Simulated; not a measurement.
CaMgAsO4F with one atom moved: O-17 NMR of the central transition

Cell: a structure deposited in the COD, relaxed with r2SCAN at fixed cell and then changed (atom 3 (Mg) moved by 0.10 Å).

```
CELL_PARAMETERS angstrom
3.34400 -4.47200 0.00000
3.34400 4.47200 0.00000
-2.76993 0.00000 6.47716
ATOMIC_POSITIONS crystal
Ca 0.33611 0.67102 0.75097
Ca 0.67102 0.33611 0.25097
Mg 0.01852 0.01851 0.50097
Mg 0.00356 0.00357 0.00097
As 0.68235 0.32478 0.75098
As 0.32478 0.68235 0.25098
O 0.74449 0.61985 0.92447
O 0.61985 0.74449 0.42447
O 0.10471 0.67496 0.38085
O 0.67496 0.10471 0.88085
O 0.90242 0.33217 0.62111
O 0.33217 0.90242 0.12111
O 0.38728 0.26261 0.57749
O 0.26261 0.38728 0.07749
F 0.08557 0.92155 0.75097
F 0.92155 0.08557 0.25097
```

Atoms are numbered from 1 in the order listed; like atoms form one site, named after its first atom.

The numbers come from a DFT calculation (r2SCAN, plane waves and PAW, scalar-relativistic, 500 eV cutoff, Γ-centred 4×4×4 k-points, Fermi–Dirac smearing 0.02 eV).

O-17 has I = 5/2 and Q = -25.58 mb (Pyykkö 2018); at 21.1 T its Larmor frequency is ν₀ = 121.8 MHz. Only the quadrupole interaction is simulated: positions count from each site's isotropic chemical shift, and J coupling is left out, as are shift anisotropy and dipolar coupling, which fast spinning averages.

Q: Give C_Q, η, the quadrupolar product P_Q = |C_Q|(1 + η²/3)^½, the second-order isotropic shift and the breadth of the pattern (fast magic-angle spinning) for each O site.

A: 

```csv
site,first shell,C_Q (MHz),η,P_Q (MHz),δ_QIS (ppm),breadth (kHz)
O7,"1 As at 1.69 Å, 1 Mg at 2.08 Å, angle 136°; also 2 Ca at 2.45–3.12 Å",-7.63,0.03,7.63,-23.5,6.19
O8,"1 As at 1.69 Å, 1 Mg at 2.17 Å; also 2 Ca at 2.45–3.12 Å",-7.60,0.04,7.60,-23.3,6.16
O9,"1 As at 1.69 Å, 1 Mg at 2.14 Å; also 2 Ca at 2.41–2.63 Å",-7.56,0.04,7.56,-23.1,6.11
O10,"1 As at 1.69 Å, 1 Mg at 2.12 Å; also 2 Ca at 2.41–2.63 Å",-7.75,0.04,7.76,-24.3,6.44
O11,"1 As at 1.69 Å, 1 Mg at 2.10 Å, angle 127°; also 2 Ca at 2.41–2.63 Å",-7.77,0.05,7.78,-24.5,6.49
O12,"1 As at 1.69 Å, 1 Mg at 2.12 Å; also 2 Ca at 2.41–2.63 Å",-7.58,0.03,7.58,-23.2,6.13
O13,"1 As at 1.69 Å, 1 Mg at 1.98 Å, angle 137°; also 2 Ca at 2.45–3.12 Å",-7.48,0.01,7.48,-22.6,5.93
O14,"1 As at 1.69 Å, 1 Mg at 2.08 Å, angle 136°; also 2 Ca at 2.45–3.12 Å",-7.47,0.02,7.47,-22.6,5.93
```

δ_QIS = −(ν_Q²/30ν₀²)[I(I+1) − 3/4](1 + η²/3) × 10⁶ ppm with ν_Q = 3|C_Q|/[2I(2I−1)]; it falls as 1/B₀² in ppm, and the breadth as 1/B₀ in kHz.

At O7, O8, O9, O10, O11 and O12 and others V_zz points along the shorter of its two bonds, to As (within 4°) in each case.

The atoms aren't relaxed after the move (largest force 1.1 eV/Å).

Cost: the run behind this (16 atoms in its input) took 46 s of wall time on 4 threads of Arm Neoverse V1, with a peak memory of 1.3 GiB. Launch command: `dft run input.yaml --threads 4 --pin off --max-ram 8192MiB --backend cpu --events-out ev --progress --plain --runs-dir out`. The host was shared with other jobs. The program was a development build.
